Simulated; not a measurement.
An input:

```yaml
crystal:
  lattice:
    - [0.0, 3.5801547364, 3.5801547364]
    - [3.5801547364, 0.0, 3.5801547364]
    - [3.5801547364, 3.5801547364, 0.0]
  atoms:
    - { symbol: Rb, position: [0.0, 0.0, 0.0] }
hamiltonian:
  xc: r2scan
  pseudopotentials:
    kind: paw
    paw:
      Rb: "pseudopotentials/Rb.paw"
basis:
  ecutwfc: 500
  fft_grid_basis: typed
kpoints:
  mp_grid: { grid: [9, 9, 9], shift: [0, 0, 0] }
magnetization:
  spin_polarized: false
scf:
  occupations: { method: fermi_dirac, width: 0.1 }
  lower_state_search: "off"
output:
  stress: true
```

Terminal output

```
Engine: dft, x86_64-unknown-linux-gnu
Pseudopotentials: kind: paw
Pseudopotential: Rb, paw, valence charge 9, recommended cutoff 500 eV (meta_gga) 
Functional definition: r2SCAN
  parameter k0 = 0.174
  parameter k1 = 0.065
  parameter a1 = 4.9479
  exchange = r2scan_x(k0 = k0, k1 = k1, a1 = a1)
  correlation = r2scan_c
Crystal: 1 atoms, lattice volume = 91.777 Å³
Basis set: ecut = 500 eV, 2277 PW (Γ), exchange–correlation on 160×160×160 points (64 copies of the dense FFT grid, shifted against one another)
Bands: 9, of which v1, the nominal top of the filled ones, is band 5 counted from 1 (4 counted from 0)
Symmetry: 48 space group operations
Space group: Fm-3m (ITA 225), of the structure as read, at distance tolerance 4.5e-5 Å
k-points: 35 of 729
Non-local potential: Rb, projectors of the file, l = 0: 3, l = 1: 2, l = 2: 2
PAW form: soft (Blöchl's): semilocal exchange-correlation on the pseudo side does not see the compensation charge
PAW frozen core: Rb, regenerated for the run's functional (the file was generated under x = pbe(κ = 0.804, μ = 0.2195149727645171), c = pbe(β = 0.06672455060314922))
PAW one-centre angular grid: Rb, 302 points (default); XC on 160 Gauss nodes
Initial density: superposition of atomic densities (neutral atoms: chi_scale 0, normalization atom), corrected by the library's trained network
Initial wavefunctions: pseudopotential atomic-orbital guess
Functional: x = r2scan, c = r2scan; τ floored in thin density (d = 2e-4 eV/Å³)
SCF iter   1: F=-3278.007591 eV  HF=-3278.004328 eV  |F-HF|=3.26e-3  |Δ(HF+E_count)|=         —  Δρ=2.32e-3  dr2=1.77e-3  dr2_τ=6.07e-4  ethr=1.77e-3  ⟨swp⟩=7.2  Hψ=2674  notcnv=0
SCF iter   2: F=-3278.008905 eV  HF=-3278.007529 eV  |F-HF|=1.38e-3  |Δ(HF+E_count)|=   3.20e-3  Δρ=1.45e-3  dr2=6.87e-4  dr2_τ=7.54e-5  ethr=1.96e-5  ⟨swp⟩=2.0  Hψ=910  notcnv=0
SCF iter   3: F=-3278.009030 eV  HF=-3278.009051 eV  |F-HF|=2.06e-5  |Δ(HF+E_count)|=   1.52e-3  Δρ=2.13e-4  dr2=5.23e-5  dr2_τ=1.00e-5  ethr=7.64e-6  ⟨swp⟩=2.0  Hψ=579  notcnv=0
SCF iter   4: F=-3278.009040 eV  HF=-3278.009031 eV  |F-HF|=8.99e-6  |Δ(HF+E_count)|=   1.93e-5  Δρ=7.82e-5  dr2=1.28e-5  dr2_τ=6.38e-7  ethr=5.81e-7  ⟨swp⟩=2.7  Hψ=464  notcnv=0
SCF iter   5: F=-3278.009041 eV  HF=-3278.009045 eV  |F-HF|=4.07e-6  |Δ(HF+E_count)|=   1.40e-5  Δρ=5.67e-5  dr2=3.39e-6  dr2_τ=6.25e-7  ethr=1.43e-7  ⟨swp⟩=2.7  Hψ=458  notcnv=0
SCF iter   6: F=-3278.009042 eV  HF=-3278.009043 eV  |F-HF|=1.02e-6  |Δ(HF+E_count)|=   2.50e-6  Δρ=3.32e-5  dr2=1.11e-6  dr2_τ=2.23e-7  ethr=3.76e-8  ⟨swp⟩=1.6  Hψ=336  notcnv=0
SCF iter   7: F=-3278.009042 eV  HF=-3278.009042 eV  |F-HF|=3.62e-8  |Δ(HF+E_count)|=   7.71e-7  Δρ=2.93e-6  dr2=2.34e-8  dr2_τ=4.42e-10  ethr=1.11e-9  ⟨swp⟩=3.5  Hψ=1260  notcnv=0
SCF 1 converged in 7 iterations: F = -3278.009042 eV  dr2 = 2.34e-8
SCF converged after 7 iterations
Free energy (F): -3278.009042 eV
Harris-Foulkes:  -3278.009042 eV  (|F-HF|=3.62e-8)
Internal energy: -3277.981655 eV  (E = F + TS)
E sigma→0 (E₀):  -3277.995349 eV
Entropy (-TS):   -0.027387 eV (-27.387 meV/atom)
Fermi energy:    1.985205 eV
--- Per-component energies (eV) ---
  E_band       = -125.038635
  E_kinetic    = 191.344771
  E_local      = -709.925983  (includes V_loc(G=0)·N_el)
  E_nonlocal   = 172.516354
  E_hartree    = 199.519942
  E_xc         = -123.044269
  E_vxc        = -148.777647  (∫ρ·V_xc dr)
  E_paw        = -2634.822335  (= ΣΔE_a)
  E_vpaw       = -37.520999  (= ΣTr[D̂ρ^β])
  E_aug_tail   = -0.000000  (compensation charges beyond the density's cutoff)
  E_vtau       = 8.283841  (kinetic-family band-sum trace: ∫τ·v_τ [+ j·A + Jᵃ·Aᵃ] dr)
  E_ewald      = -373.423208
  E_core_change = -0.146927  (= ΣΔE_core)
  E_smearing   = -0.027387  (= −TS)
  E_closure    = 0.000000  (closes the sum)
  Σ components = -3278.009042   (vs F -3278.009042, Δ=0.00e0)
--- Stress (GPa, compression-positive) ---
        0.111659       0.000000       0.000000
        0.000000       0.111659       0.000000
       -0.000000      -0.000000       0.111659
  P = ⅓ Tr σ = 0.1117 GPa (1.117 kbar)
```

Launched by

```sh
dft run input.yaml --threads 1 --pin off --max-ram 3584MiB --backend cpu --events-out ev --progress --plain --runs-dir out
```

On 1 thread of Intel(R) Xeon(R) Platinum 8259CL CPU @ 2.50GHz (Skylake/Cascade Lake) (shared host) this took about 8.4 s of wall time and 7.3 s of CPU time.
